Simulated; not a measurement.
Recipe of this trial structure of Fe3N2: species swapped into a database cell of Ni3S2 (R32, No. 155), with Fe on the Ni sites and N on the S sites. The dimensions are guesses.

```
Fe N
1.0
     2.55071    1.47265    2.11221
    -2.55071    1.47265    2.11221
     0.00000   -2.94530    2.11221
Fe N
3 2
Cartesian
  0.6507 -1.1270 3.1683
  0.6507 1.1270 3.1683
  -1.3014 0.0000 3.1683
  0.0000 0.0000 1.5975
  0.0000 0.0000 4.7392
```

Method: DFT PBE, scalar-relativistic, plane waves, PAW. Cutoff 420 eV, Gaussian smearing, Γ-centred meshes. Cell and atoms relax first on a coarse mesh, the cell is then made exact in the group found at 0.06 to 0.08 Å, and last on a converged mesh; the steps can't lower the symmetry of their start. Collinear spin, starting moments Fe 4.0 (×3) μB.

A guess keeps its type if space group and coordination stay and the shape of the cell changes little (axis ratios within about 15 %, angles within 6°); the volume may change.

**Question.** Does it keep its structure type, or change into something else?

**Answer.** It doesn't keep its type. The symmetry stays R32 (No. 155). The volume per atom shrinks by 8.7 %, from 9.5 to 8.7 Å³. The shortest distance goes from 2.01 Å (Fe–N) to 1.89 Å (Fe–N). The ratio c/a of the conventional cell changes by a factor of 1.34. Counting neighbours within 15 % of an atom's shortest distance, the start has Fe 8, N 6 and the end Fe 4, N 6. In detail, at the end Fe has 4 N at 1.89–1.99 Å; around N lie 6 Fe at 1.89–1.99 Å.

```cif
data_structure
_symmetry_space_group_name_H-M 'R32:H'
_symmetry_Int_Tables_number 155
_cell_length_a 4.4898
_cell_length_b 4.4898
_cell_length_c 7.4653
_cell_angle_alpha 90.000
_cell_angle_beta 90.000
_cell_angle_gamma 120.000
_cell_volume 130.33
loop_
_atom_site_label
_atom_site_type_symbol
_atom_site_symmetry_multiplicity
_atom_site_Wyckoff_symbol
_atom_site_fract_x
_atom_site_fract_y
_atom_site_fract_z
_atom_site_occupancy
Fe1 Fe 9 e 0.33333 0.33880 0.16667 1
N1 N 6 c 0.33333 0.66667 0.98655 1
```

Energies over the elements count from the elements' standard structures at the same level (N₂ as a molecule), with no fitted energy shifts.

**Question.** At what energy does it end?

**Answer.** +0.08 eV/atom. A positive value: parting into the elements would lower its energy.

The last run used collinear spin, a 12×12×12 mesh for its 5-atom cell and Gaussian smearing of 0.10 eV. Another magnetic order may lie lower. A structure relaxed within its symmetry needn't be a true minimum.

Cost: of two of the runs behind this (PBE cell relaxation; inputs of 5 atoms), the shorter needed 51 s of wall time and the longer 6.2 min, on one thread of Arm Neoverse V1. Launch command: `dft run input.yaml --threads 1 --pin off --max-ram 2560MiB --backend cpu --events-out ev --progress --plain --runs-dir out`. The hosts were shared with other jobs. The program was a development build.
